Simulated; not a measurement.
SiO2: a two-dimensional sheet

It was reached by relaxing an invented guess, and it needn't be the stable form of this composition.

Computed with DFT PBE, scalar-relativistic, plane waves, PAW. Plane waves to 420 eV, a k mesh through Γ of 12×12×1 on the computed 3-atom cell and Gaussian smearing (0.02 eV); no spin polarisation.

The sheet is periodic along a and b; c holds vacuum.

```yaml
crystal:
  periodic: [true, true, false]
  lattice:
    - [2.69827, 0.00000, 0.00000]
    - [-1.34913, 2.33677, 0.00000]
    - [0.00000, 0.00000, 27.86745]
  atoms:
    - { symbol: Si, position: [0.00000, 0.00000, 0.30502] }
    - { symbol: O, position: [0.66667, 0.33333, 0.27215] }
    - { symbol: O, position: [0.33333, 0.66667, 0.33788] }
```

The zero of energy is the elements' standard structures at the same level (O₂ as a molecule); no fitted shifts are applied.

For SiO2, the layer group is p-3m1 (No. 72), the in-plane cell is a = 2.698 Å, b = 2.698 Å, γ = 120.0° and the area per atom is 2.10 Å². The thickness between the outermost nuclei is 1.83 Å, the energy over the elements is −2.467 eV/atom and the band gap over mesh and path is 6.59 eV. The löwdin character of the top 1 eV of the valence band is O 2p 97 % and the löwdin character of the lowest 1 eV of the conduction band is Si 3s 44 %, O 2s 24 %, O 2p 14 %, unprojected 13 %. The bader charges (e) is Si1 3.23, O2 -1.62, O3 -1.62.

Levels along Γ–M–K–Γ, in eV from a zero inside the gap, sorted by energy at each point. Points in fractions of the primitive reciprocal vectors: Γ (0.000 0.000 0.000), M (0.500 0.000 0.000), K (0.333 0.333 0.000).
```
point  k (1/Å, with 2π)  band 5  band 6  band 7  band 8  band 9  band 10  band 11
    Γ             0.000   -5.22   -4.17   -4.17   -3.87    3.30     5.08     5.48
    -             0.192   -5.36   -4.45   -4.15   -3.66    3.62     5.28     5.68
    -             0.384   -5.68   -5.12   -4.15   -3.42    4.39     5.71     6.09
    -             0.576   -6.07   -5.71   -4.22   -3.34    5.20     6.16     6.57
    -             0.768   -6.44   -5.82   -4.33   -3.41    5.47     6.46     7.37
    -             0.960   -6.73   -5.54   -4.45   -3.62    5.17     6.85     8.52
    -             1.152   -6.92   -5.15   -4.54   -3.91    4.87     7.08     9.42
    M             1.344   -6.98   -4.92   -4.57   -4.10    4.76     7.15     9.44
    -             1.455   -7.12   -5.04   -4.53   -4.05    4.90     7.28     9.47
    -             1.566   -7.47   -5.35   -4.45   -3.94    5.28     7.63     9.59
    -             1.677   -7.91   -5.77   -4.36   -3.83    5.83     8.16     9.79
    -             1.788   -8.34   -6.24   -4.26   -3.76    6.42     8.80    10.07
    -             1.899   -8.67   -6.70   -4.15   -3.75    6.91     9.47    10.40
    -             2.010   -8.76   -7.05   -4.03   -3.79    7.20    10.11    10.68
    K             2.121   -8.79   -7.18   -3.90   -3.90    7.28    10.59    10.72
    -             2.342   -8.35   -6.80   -4.24   -3.65    7.08     9.78    10.28
    -             2.564   -7.73   -6.08   -4.69   -3.45    6.74     8.73     9.07
    -             2.786   -7.20   -5.34   -5.04   -3.33    6.38     7.64     7.76
    -             3.008   -6.88   -5.10   -4.74   -3.29    5.71     6.67     6.88
    -             3.229   -6.24   -4.88   -4.36   -3.37    4.68     5.89     6.27
    -             3.451   -5.45   -4.48   -4.19   -3.62    3.72     5.34     5.75
    Γ             3.673   -5.22   -4.17   -4.17   -3.87    3.30     5.08     5.48
```

The last run used a 12×12×1 mesh for its 3-atom cell and Gaussian smearing of 0.02 eV. Kohn–Sham gaps at this level usually fall short of measured ones.

Run time: one of the runs behind this, the PBE single point (3 atoms in its input), took 30 s (wall time) on one thread of Intel Xeon Platinum 8488C (Sapphire Rapids), with a peak memory of 0.43 GiB. Command: `dft run input.yaml --threads 1 --pin off --max-ram 2560MiB --backend cpu --events-out ev --progress --plain --runs-dir out`. The host was shared, and the program was a development build.
